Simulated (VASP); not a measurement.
# SiC in VASP: further runs, part 2 of 2

VASP 6.6.1. Earlier steps stand in the parts before.

## 3. Single point, PBE+D3(BJ)

Contents of INCAR:

```
SYSTEM = SiC
ALGO = Normal ; DIPOL = 0.5 0.5 0.500
EDIFF = 1E-6 ; ENCUT = 520
GGA = PE ; IDIPOL = 3
ISIF = 2 ; ISMEAR = 0
IVDW = 12 ; LASPH = .True.
LCHARG = .False. ; LDIPOL = .True.
LREAL = .False. ; LWAVE = .False.
NBANDS = 11 ; NELM = 60
PREC = Accurate ; SIGMA = 0.02
```

Contents of KPOINTS:

```
k-points
0
Gamma
  9 9 1
  0 0 0
```

Contents of POSCAR:

```
SiC
1.0
    3.0912139997      0.0000000000      0.0000000000
   -1.5456069998      2.6770698523      0.0000000000
    0.0000000000      0.0000000000     28.0000000000
C Si
1 1
Direct
    0.3333333333      0.6666666667      0.5000000000
    0.6666666667      0.3333333333      0.5000000000
```

Potentials or basis: VASP PAW PBE potentials, release 64 (C, Si).

Run with:

```
$ cat potpaw_PBE.64/C/POTCAR potpaw_PBE.64/Si/POTCAR > POTCAR
$ mpirun -np 1 vasp_std > vasp.out
```

OUTCAR:

```text
SYSTEM = SiC
   EDIFF = 1E-6
   ENCUT = 520
   GGA = PE
   ISIF = 2
   ISMEAR = 0
   IVDW = 12
   LASPH = .True.
   LREAL = .False.
   NELM = 60
   PREC = Accurate
 IVDW          = 12

 ion  position               nearest neighbor table
   1  0.333  0.667  0.500-   2 1.78   2 1.78   2 1.78
   2  0.667  0.333  0.500-   1 1.78   1 1.78   1 1.78

  LATTYP: Found a hexagonal cell.
 ALAT       =     3.0912139997
 C/A-ratio  =     9.0579299921

  Lattice vectors:

 A1 = (   3.0912139997,   0.0000000000,   0.0000000000)
 A2 = (  -1.5456069998,   2.6770698523,   0.0000000000)
 A3 = (   0.0000000000,   0.0000000000,  28.0000000000)

Analysis of symmetry for initial positions (statically):
=====================================================================
 Subroutine PRICEL returns:
 Original cell was already a primitive cell.

 Routine SETGRP: Setting up the symmetry group for a
 hexagonal supercell.

 Subroutine GETGRP returns: Found 12 space group operations
 (whereof 12 operations were pure point group operations)
 out of a pool of 24 trial point group operations.

[... 170 lines left out ...]
      7       1.1710      0.00000
      8       1.5706      0.00000
      9       1.5736      0.00000
     10       2.3646      0.00000
     11       2.5717      0.00000
[... 141 lines left out ...]
 k-point    12 :       0.3333    0.3333    0.0000
  band No.  band energies     occupation
      1     -13.9960      2.00000
      2     -11.1046      2.00000
      3      -9.5090      2.00000
      4      -3.8469      2.00000
      5      -1.2810      0.00000
      6       3.0690      0.00000
      7       3.4080      0.00000
      8       4.9787      0.00000
      9       6.6988      0.00000
     10       7.5999      0.00000
     11       7.7234      0.00000

------------------------ aborting loop because EDIFF is reached ----------------------------------------

 vacuum level on the upper side and lower side of the slab       (xc-potential included)        -0.008        -0.008

 Edisp (eV)   -0.24407

 E8    (eV) :    -0.0968

  FORCE on cell =-STRESS in cart. coord.  units (eV):
  Direction    XX          YY          ZZ          XY          YZ          ZX
  --------------------------------------------------------------------------------------
  -------------------------------------------------------------------------------------
  Total      -0.01636    -0.01636    -0.00635    -0.00000     0.00000     0.00000
  in kB      -0.11312    -0.11312    -0.04392    -0.00000     0.00000     0.00000
  external pressure =       -0.09 kB  Pullay stress =        0.00 kB

 VOLUME and BASIS-vectors are now :
 -----------------------------------------------------------------------------
  energy-cutoff  :      520.00
  volume of cell :      231.71
      direct lattice vectors                 reciprocal lattice vectors
     3.091214000  0.000000000  0.000000000     0.323497500  0.186771369  0.000000000
    -1.545607000  2.677069852  0.000000000     0.000000000  0.373542737  0.000000000
     0.000000000  0.000000000 28.000000000     0.000000000  0.000000000  0.035714286

 POSITION                                       TOTAL-FORCE (eV/Angst)
 -----------------------------------------------------------------------------------
     -0.00000      1.78471     14.00000        -0.000000      0.000000      0.000000
      1.54561      0.89236     14.00000         0.000000      0.000000      0.000000
 -----------------------------------------------------------------------------------
    total drift:                               -0.000000      0.000000     -0.000000

  FREE ENERGIE OF THE ION-ELECTRON SYSTEM (eV)
  ---------------------------------------------------
  free  energy   TOTEN  =       -14.2974502501 eV

  energy  without entropy=      -14.2974502501  energy(sigma->0) =      -14.29745025

 vacuum level on the upper side and lower side of the slab         1.169         1.169
```

stdout:

```text
POSCAR found type information on POSCAR C Si
 POSCAR found :  2 types and       2 ions
 scaLAPACK will be used
 LDA part: xc-table for (Slater+PW92), standard interpolation
 POSCAR, INCAR and KPOINTS ok, starting setup
 FFT: planning ... GRIDC
 FFT: planning ... GRID_SOFT
 FFT: planning ... GRID
 WAVECAR not read
 entering main loop
```

It took 27 s on 1 thread of Intel Xeon 6975P-C (Granite Rapids), shared host; peak memory 0.34 GiB.

What came out:

```
Free energy                : -14.2975 eV
Band gap on the k mesh     : 2.57 eV, direct
Dispersion energy per atom : -0.122 eV
```

As with any semilocal functional, this PBE gap is likely too small.

## 4. Single point, PBE+D3(BJ)

Contents of INCAR:

```
  PREC = Accurate
  ENCUT = 520
  EDIFF = 1E-7
  ISMEAR = 0
  SIGMA = 0.02
  LREAL = F
  LASPH = T
  NELM = 100
  ALGO = Normal
  ISIF = 2
  LWAVE = F
  LCHARG = F
  LDIPOL = T
  IDIPOL = 3
  DIPOL = 0.5 0.5 0.500
  GGA = PE
  IVDW = 12
  NBANDS = 11
```

Contents of KPOINTS:

```
Automatic mesh
0
Gamma
  9 9 1
```

Contents of POSCAR:

```
SiC
1.0
    3.0912139997      0.0000000000      0.0000000000
   -1.5456069998      2.6770698522      0.0000000000
    0.0000000000      0.0000000000     28.0000000000
C Si
1 1
Direct
    0.3333333333      0.6666666667      0.5000017839
    0.6666666667      0.3333333333      0.4999982161
```

Potentials or basis: VASP PAW PBE potentials, release 64 (C, Si).

Run with:

```
$ cat potpaw_PBE.64/C/POTCAR potpaw_PBE.64/Si/POTCAR > POTCAR
$ mpirun -np 1 vasp_std > vasp.out
```

OUTCAR:

```text
PREC = Accurate
   ENCUT = 520
   EDIFF = 1E-7
   ISMEAR = 0
   LREAL = F
   LASPH = T
   NELM = 100
   ISIF = 2
   GGA = PE
   IVDW = 12
 IVDW          = 12

 ion  position               nearest neighbor table
   1  0.333  0.667  0.500-   2 1.78   2 1.78   2 1.78
   2  0.667  0.333  0.500-   1 1.78   1 1.78   1 1.78

  LATTYP: Found a hexagonal cell.
 ALAT       =     3.0912139997
 C/A-ratio  =     9.0579299921

  Lattice vectors:

 A1 = (   3.0912139997,   0.0000000000,   0.0000000000)
 A2 = (  -1.5456069998,   2.6770698522,   0.0000000000)
 A3 = (   0.0000000000,   0.0000000000,  28.0000000000)

Analysis of symmetry for initial positions (statically):
=====================================================================
 Subroutine PRICEL returns:
 Original cell was already a primitive cell.

 Routine SETGRP: Setting up the symmetry group for a
 hexagonal supercell.

 Subroutine GETGRP returns: Found 12 space group operations
 (whereof 12 operations were pure point group operations)
 out of a pool of 24 trial point group operations.

[... 167 lines left out ...]
      6       0.8584      0.00000
      7       1.1935      0.00000
      8       1.5780      0.00000
      9       1.6017      0.00000
     10       2.3669      0.00000
     11       2.5919      0.00000
[... 141 lines left out ...]
 k-point    12 :       0.3333    0.3333    0.0000
  band No.  band energies     occupation
      1     -13.9960      2.00000
      2     -11.1046      2.00000
      3      -9.5090      2.00000
      4      -3.8469      2.00000
      5      -1.2810      0.00000
      6       3.0690      0.00000
      7       3.4080      0.00000
      8       4.9787      0.00000
      9       6.6993      0.00000
     10       7.6022      0.00000
     11       7.7261      0.00000

------------------------ aborting loop because EDIFF is reached ----------------------------------------

 vacuum level on the upper side and lower side of the slab       (xc-potential included)        -0.014        -0.014

 Edisp (eV)   -0.24407

 E8    (eV) :    -0.0968

  FORCE on cell =-STRESS in cart. coord.  units (eV):
  Direction    XX          YY          ZZ          XY          YZ          ZX
  --------------------------------------------------------------------------------------
  -------------------------------------------------------------------------------------
  Total      -0.01633    -0.01633    -0.00625    -0.00000     0.00000    -0.00000
  in kB      -0.11292    -0.11292    -0.04325    -0.00000     0.00000    -0.00000
  external pressure =       -0.09 kB  Pullay stress =        0.00 kB

 VOLUME and BASIS-vectors are now :
 -----------------------------------------------------------------------------
  energy-cutoff  :      520.00
  volume of cell :      231.71
      direct lattice vectors                 reciprocal lattice vectors
     3.091214000  0.000000000  0.000000000     0.323497500  0.186771369  0.000000000
    -1.545607000  2.677069852  0.000000000     0.000000000  0.373542737  0.000000000
     0.000000000  0.000000000 28.000000000     0.000000000  0.000000000  0.035714286

 POSITION                                       TOTAL-FORCE (eV/Angst)
 -----------------------------------------------------------------------------------
     -0.00000      1.78471     14.00005         0.000000      0.000000      0.000000
      1.54561      0.89236     13.99995        -0.000000      0.000000      0.000000
 -----------------------------------------------------------------------------------
    total drift:                               -0.000000      0.000000     -0.010950

  FREE ENERGIE OF THE ION-ELECTRON SYSTEM (eV)
  ---------------------------------------------------
  free  energy   TOTEN  =       -14.2974505628 eV

  energy  without entropy=      -14.2974505628  energy(sigma->0) =      -14.29745056

 vacuum level on the upper side and lower side of the slab         1.164         1.164
```

OSZICAR:

```text
N       E                     dE             d eps       ncg     rms          rms(c)
DAV:   1     0.540687324119E+02    0.54069E+02   -0.25465E+03   264   0.476E+02
DAV:   2    -0.834109969165E+01   -0.62410E+02   -0.54590E+02   400   0.904E+01
DAV:   3    -0.167490846764E+02   -0.84080E+01   -0.83929E+01   394   0.428E+01
[... 17 lines left out ...]
DAV:  21    -0.140533788703E+02   -0.18865E-05   -0.40516E-08   337   0.101E-03    0.140E-03
DAV:  22    -0.140533810261E+02   -0.21558E-05   -0.62579E-08   315   0.105E-03    0.198E-04
DAV:  23    -0.140533812529E+02   -0.22679E-06   -0.15761E-09   355   0.204E-04    0.124E-04
DAV:  24    -0.140533814711E+02   -0.21821E-06   -0.31738E-09   311   0.197E-04    0.599E-05
DAV:  25    -0.140533814826E+02   -0.11489E-07   -0.34833E-11   356   0.427E-05
   1 F= -.14297451E+02 E0= -.14297451E+02  d E =-.226463E-28
```

Wall time 25 s (1 thread of Intel Xeon 6975P-C (Granite Rapids), shared host); peak memory 0.34 GiB.

What came out:

- Free energy: -14.2975 eV
- Band gap on the k mesh: 2.57 eV, direct
- Dispersion energy per atom: -0.122 eV
